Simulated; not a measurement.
Level of theory: DFT PBE, scalar-relativistic, plane waves, PAW. Settings of the last relaxation (2-atom cell): 420 eV, 18×18×18 k points, Gaussian smearing of 0.10 eV, no spin polarisation.

Energies over the elements count from the elements' standard structures at the same level, with no fitted energy shifts.

Problem. Propose a candidate for a cubic metal made of Se and Ti, with a formation energy near −0.85 eV/atom and a density near 6.41 g/cm³, in a cell of 2 atoms. Its symmetry should be Pm-3m (No. 221).

Solution. TiSe, space group Pm-3m (No. 221). Ti is surrounded by 8 Se at 2.77 Å and 6 Ti at 3.20 Å; Se is surrounded by 8 Ti at 2.77 Å and 6 Se at 3.20 Å.

```
Ti Se
1.0
     3.20360    0.00000    0.00000
     0.00000    3.20360    0.00000
     0.00000    0.00000    3.20360
Ti Se
1 1
Cartesian
  0.0000 0.0000 0.0000
  1.6018 1.6018 1.6018
```

The volume per atom is 16.44 Å³. The density is 6.41 g/cm³, the formation energy is −0.85 eV/atom and the gap on the 18×18×18 mesh of the 2-atom cell is 0 eV (a metal).

The cell was found from a structure generator's guess, not taken from experiment. The answer needn't be unique; the calculation gave this one.

The reference form of Se is held partly by dispersion forces, which this level lacks. Symmetry constrained the relaxation, so the result can be a saddle point.

Wall time of the runs with 2 atoms in the input, where recorded: PBE single point, 4.2 s; PBE cell relaxation (2 runs), 13 to 30 s each. They ran on one thread of Arm Neoverse V1. The times give a sense of scale, and aren't a controlled comparison. The hosts were shared, so the times are rough. The program was a development build.
